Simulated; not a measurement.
## MgO (001) on Fe(100): work function and capacitance

Wanted: Δφ, ε and EOT of MgO (001) on Fe(100).

Method: plane-wave DFT, PBEsol, built-in PAW.

This is a report of a sequence of runs, with most program output left out.

## Step 1: The starting structure

The cell holds 5 atoms: 5 Fe. Its edges and angles: a = 2.977 Å, b = 2.977 Å, c = 23.574 Å, α = 90.0°, β = 90.0°, γ = 90.0°. Vacuum lies along c.

## Step 2: The bare metal

The metal alone, strained to the film's lattice, gives the work function from which the change is counted. The dipole correction removes the false field that a one-sided slab makes across the periodic vacuum, so each face gets a flat vacuum level of its own.

File input.yaml:

```yaml
crystal:
  lattice:
    - [2.97691955, 0.0, 0.0]
    - [0.0, 2.97691955, 0.0]
    - [0.0, 0.0, 23.5744719083]
  atoms:
    - { symbol: Fe, position: [0.0, 0.0, 0.3817688912], spin: 2.5 }
    - { symbol: Fe, position: [0.5, 0.5, 0.4408844456], spin: 2.5 }
    - { symbol: Fe, position: [0.0, 0.0, 0.5], spin: 2.5 }
    - { symbol: Fe, position: [0.5, 0.5, 0.5591155544], spin: 2.5 }
    - { symbol: Fe, position: [0.0, 0.0, 0.6182311088], spin: 2.5 }
magnetization:
  spin_polarized: true
kpoints:
  mp_grid: { grid: [12, 12, 1] }
hamiltonian:
  xc: pbesol
scf:
  occupations: { method: fermi_dirac, width: 0.1 }
  convergence: { dr2_threshold: 1.0e-09 }
efield:
  axis: 3
  dipole_correction: true
  ramp_position: 0.97
  ramp_width: 0.06
relax:
  f_tol: 0.01
  max_steps: 90
  constraints: [{ sites: [0, 1] }]
output:
  write_potential: true
  write_density: true
  volumetric_format: npy
```

Launch:

```console
> dft run input.yaml --threads 4 --pin off --max-ram 8192MiB --backend cpu --events-out ev --progress --plain --runs-dir out
```

Run time: 98 s. Hardware: 4 threads of Arm Neoverse V1, shared host; peak memory 0.81 GiB.

Step by step:

```
step  energy less that of the first step (eV)  largest force component (eV/Å)
   1                                   0.0000                          1.1272
   2                                  -0.1317                          0.5085
   3                                  -0.1583                          0.0538
   4                                  -0.1586                          0.0036
```

The run keeps the 8 symmetry operations that it works with, so distortions that break them were not tested.

The atoms that moved most (Å):

```
atom     dx     dy      dz  length
 Fe5  0.000  0.000  -0.310   0.310
 Fe4  0.000  0.000  -0.116   0.116
 Fe3  0.000  0.000  -0.094   0.094
```

Numbers from this step:

```
energy at zero smearing        : -22240.6646 eV
total moment                   : 13.45 μB
site moments                   : 3.022, 2.439, 2.533, 2.346, 2.904 μB
work function, upper face      : 4.032 eV
work function, lower face      : 3.888 eV
dipole along the normal        : -0.007079 e·Å
step between the vacuum levels : 0.1445 eV
```

Running mean over 1.394 and then 2.105 Å of the planar mean; the ramp of the sawtooth is left out. The electron's electrostatic potential energy less the Fermi level by z:

```
z (Å)  electron's electrostatic potential energy less the Fermi level (eV)
  3.0                                                                 3.89
  3.5                                                                 3.89
  4.0                                                                 3.89
  4.5                                                                 3.89
  5.0                                                                 3.88
  5.5                                                                 3.86
  6.0                                                                 3.80
  6.5                                                                 3.61
  7.0                                                                 2.92
  7.5                                                                 1.23
  8.0                                                                -1.39
  8.5                                                                -4.27
  9.0                                                                -6.81
  9.5                                                                -8.45
 10.0                                                                -9.19
 10.5                                                                -9.43
 11.0                                                                -9.51
 11.5                                                                -9.53
 12.0                                                                -9.49
 12.5                                                                -9.64
 13.0                                                                -9.92
 13.5                                                                -9.82
 14.0                                                                -8.73
 14.5                                                                -6.30
 15.0                                                                -3.08
 15.5                                                               0.0329
 16.0                                                                 2.33
 16.5                                                                 3.51
 17.0                                                                 3.88
 17.5                                                                 3.99
 18.0                                                                 4.02
 18.5                                                                 4.03
 19.0                                                                 4.03
 19.5                                                                 4.03
 20.0                                                                 4.03
 20.5                                                                 4.03
```

Site moment by atom:

```
atom  site moment (μB)
 Fe1              3.02
 Fe2              2.44
 Fe3              2.53
 Fe4              2.35
 Fe5              2.90
```

The relaxation took 4 steps and lowered the energy by 0.16 eV; the largest force on the free atoms ends at 0.0036 eV/Å.

The work function of the upper face is 4.03 eV.

## Step 3: Film on the metal, relaxed, 7 atoms, units 1

System of this step: 1 unit of MgO (001) on Fe(100). The cell holds 7 atoms: 5 Fe, 1 Mg and 1 O. Cell: a = 2.977 Å, b = 2.977 Å, c = 25.653 Å, α = 90.0°, β = 90.0°, γ = 90.0°. Regions: metal, 5 atoms (5 Fe); film, 2 atoms (1 Mg and 1 O). Vacuum lies along c.

The structure is relaxed first, because levels and dipoles at a surface follow the positions of the outer atoms.

input.yaml, the sections that differ from step 2:

```yaml
crystal:
  lattice:
    - [2.97691955, 0.0, 0.0]
    - [0.0, 2.97691955, 0.0]
    - [0.0, 0.0, 25.6534719083]
  atoms:
    - { symbol: Fe, position: [0.0, 0.0, 0.3508297057], spin: 2.5 }
    - { symbol: Fe, position: [0.5, 0.5, 0.4051544373], spin: 2.5 }
    - { symbol: Fe, position: [0.0, 0.0, 0.459479169], spin: 2.5 }
    - { symbol: Fe, position: [0.5, 0.5, 0.5138039006], spin: 2.5 }
    - { symbol: Fe, position: [0.0, 0.0, 0.5681286323], spin: 2.5 }
    - { symbol: Mg, position: [0.5, 0.5, 0.6491702943] }
    - { symbol: O, position: [0.0, 0.0, 0.6491702943] }
# magnetization, kpoints, hamiltonian, scf, efield, relax, output: as in step 2
```

It took 3.4 min on 4 threads; peak memory 0.98 GiB.

Step by step:

```
step  energy less that of the first step (eV)  largest force component (eV/Å)
   1                                   0.0000                          0.8944
   2                                  -0.1419                          0.5110
   3                                  -0.2104                          0.2324
   4                                  -0.2189                          0.1868
   5                                  -0.2228                          0.1135
   6                                  -0.2239                          0.0122
   7                                  -0.2240                          0.0024
```

Forces are held to the 8 operations that the run works with; a distortion that breaks them can't arise in this run.

The atoms that moved most (Å):

```
atom     dx     dy      dz  length
 Mg6  0.000  0.000  -0.508   0.508
  O7  0.000  0.000  -0.359   0.359
 Fe5  0.000  0.000  -0.324   0.324
 Fe4  0.000  0.000  -0.122   0.122
 Fe3  0.000  0.000  -0.097   0.097
```

Numbers from this step:

```
energy at zero smearing        : -24716.4526 eV
total moment                   : 13.05 μB
site moments                   : 3.005, 2.435, 2.459, 2.437, 2.496, -0.005761, 0.03843 μB
work function, upper face      : 2.508 eV
work function, lower face      : 3.874 eV
dipole along the normal        : 0.06690 e·Å
step between the vacuum levels : -1.366 eV
```

Running mean over 1.394 and then 2.105 Å of the planar mean; the ramp of the sawtooth is left out. Table of electron's electrostatic potential energy less the Fermi level by z:

z (Å), electron's electrostatic potential energy less the Fermi level (eV) and a bar from the least value:
```
        3        3.9 ##############################
        4        3.9 ##############################
        5        3.9 ##############################
        6        3.8 ##############################
        7        2.9 ############################
        8       -1.4 ###################
        9       -6.8 #######
       10       -9.2 ##
       11       -9.5 #
       12       -9.5 #
       13      -10.0 
       14       -9.2 ##
       15       -8.0 ####
       16       -8.4 ###
       17       -4.6 ############
       18        1.1 ########################
       19        2.4 ###########################
       20        2.5 ###########################
       21        2.5 ###########################
       22        2.5 ###########################
```

Site moment by atom:

```
atom  site moment (μB)
 Fe1              3.00
 Fe2              2.44
 Fe3              2.46
 Fe4              2.44
 Fe5              2.50
 Mg6             -0.01
  O7              0.04
```

The relaxation took 7 steps and lowered the energy by 0.22 eV; the largest force on the free atoms ends at 0.0024 eV/Å.

The work function is now 2.51 eV, -1.52 eV from the bare metal.

## Step 4: Single point, 7 atoms, units 1, field 0.1 V/Å

A sawtooth potential applies the field, turning back in the middle of the vacuum. With the dipole correction the typed value is the field outside the slab. The induced dipole is small, so the SCF threshold is tight.

File input.yaml:

```yaml
crystal:
  lattice:
    - [2.97691955, 0.0, 0.0]
    - [0.0, 2.97691955, 0.0]
    - [0.0, 0.0, 25.6534719083]
  atoms:
    - { symbol: Fe, position: [0.0, 0.0, 0.3508297057], spin: 2.5 }
    - { symbol: Fe, position: [0.5, 0.5, 0.4051544373], spin: 2.5 }
    - { symbol: Fe, position: [0.0, 0.0, 0.4556791871], spin: 2.5 }
    - { symbol: Fe, position: [0.5, 0.5, 0.5090386359], spin: 2.5 }
    - { symbol: Fe, position: [0.0, 0.0, 0.555516505], spin: 2.5 }
    - { symbol: Mg, position: [0.5, 0.5, 0.629369825] }
    - { symbol: O, position: [0.0, 0.0, 0.6351609014] }
magnetization:
  spin_polarized: true
kpoints:
  mp_grid: { grid: [12, 12, 1] }
hamiltonian:
  xc: pbesol
scf:
  occupations: { method: fermi_dirac, width: 0.1 }
  convergence: { dr2_threshold: 1.0e-10 }
efield:
  axis: 3
  dipole_correction: true
  ramp_position: 0.9455
  ramp_width: 0.0927
  amplitude: 0.1
output:
  write_potential: true
  write_density: true
  volumetric_format: npy
```

It took 47 s on 4 threads; peak memory 1.2 GiB; 3.1 min of CPU time.

This step gave:

* energy at zero smearing: -24716.4616 eV
* total moment: 13.04 μB
* site moments: 3.003, 2.436, 2.459, 2.437, 2.496, -0.005862, 0.03867 μB
* dipole along the normal: 0.1174 e·Å

The dipole is 0.117 e·Å.

## Step 5: Single point, 7 atoms, units 1, field -0.1 V/Å

input.yaml: that of step 4 with these lines changed.

```diff
@@ -27,3 +27,3 @@
   ramp_width: 0.0927
-  amplitude: 0.1
+  amplitude: -0.1
 output:
```

Run time: 48 s. Hardware: 4 threads; peak memory 1.2 GiB; 3.2 min of CPU time.

Numbers from this step:

```yaml
energy_at_zero_smearing: -24716.4486 eV
total_moment: 13.05 μB
site_moments: 3.007, 2.435, 2.460, 2.436, 2.497, -0.005649, 0.03820 μB
dipole_along_the_normal: 0.01607 e·Å
```

The dipole is 0.0161 e·Å.

(Part 1 of 3 ends here.)

[Logs are printed without paths, hosts, clocks, repeated set-up lines and the standing remarks that a program may print on its own settings, such as how far it seeks lower states.]

[Hosts, paths, dates, database ids (printed as entryN), source tags and the programs' standing remarks are cut or masked in the printed files.]

[Maps of the electrostatic potential energy from the program leave out the sawtooth potential of an applied field or a dipole correction, so their vacuum need not be flat; planar profiles and work functions include it.]
